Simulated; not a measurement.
This Cd₃SeS₂ structure is the end of a relaxation. The cell was found from a structure generator's guess, not taken from experiment.

Computed with DFT PBE, scalar-relativistic, plane waves, PAW. Cutoff 420 eV, Γ-centred mesh, Gaussian smearing, no spin polarisation.

```xyz
12
Lattice="4.2570 0.0000 0.0000 -2.1285 3.6867 0.0000 0.0000 0.0000 20.8231" Properties=species:S:1:pos:R:3 pbc="T T T"
Cd    2.1285    1.2289   20.8186
Cd    2.1285    1.2289    7.0383
Cd    2.1285    1.2289   13.7805
Cd    0.0000    2.4578    3.3689
Cd    0.0000    2.4578   10.4071
Cd    0.0000    2.4578   17.4498
Se    2.1285    1.2289   16.4662
Se    0.0000    2.4578    6.0546
S     2.1285    1.2289    2.5687
S     2.1285    1.2289    9.6058
S     0.0000    2.4578   12.9802
S     0.0000    2.4578   20.0174
```

The zero of energy is the elements' standard structures at the same level; no fitted shifts are applied.

**Question.** What space group does it have?

**Answer.** P6_3mc (No. 186), with Se and S ordered on wurtzite sites. Conventional cell: a = 4.257 Å, c = 20.823 Å. Cd on its first site is surrounded by 4 S at 2.57–2.59 Å; Cd on its second site has 1 S at 2.57 Å and 3 Se at 2.65 Å; Se is surrounded by 4 Cd at 2.65–2.69 Å; around S on its first site lie 4 Cd at 2.57–2.58 Å; 2 more sites not described.

**Question.** How far does it lie from the elements in energy?

**Answer.** −0.643 eV/atom. It lies below the elements, which doesn't yet make it stable against other compounds or structures.

**Question.** Is it a metal?

**Answer.** No, the gap on the 6×6×2 mesh is 0.73 eV.

The last run used a 6×6×2 mesh (in the run's order of axes) for its 12-atom cell and Gaussian smearing of 0.02 eV. Kohn–Sham gaps at this level usually fall short of measured ones. The reference forms of S and Se are held partly by dispersion forces, which this level lacks. A later test with randomly moved atoms came back to the same energy, though modes that don't fit the test's cell weren't probed.

Wall time of the runs with 12 atoms in the input, where recorded: PBE single point, 6.3 s; PBE cell relaxation (2 runs), 36 to 63 s each. They ran on one thread of AMD EPYC 9R45 (Zen 5). Launch command: `dft run input.yaml --threads 1 --pin off --max-ram 2560MiB --backend cpu --events-out ev --progress --plain --runs-dir out`. This isn't a like-for-like benchmark. The hosts were shared, and the program was a development build.
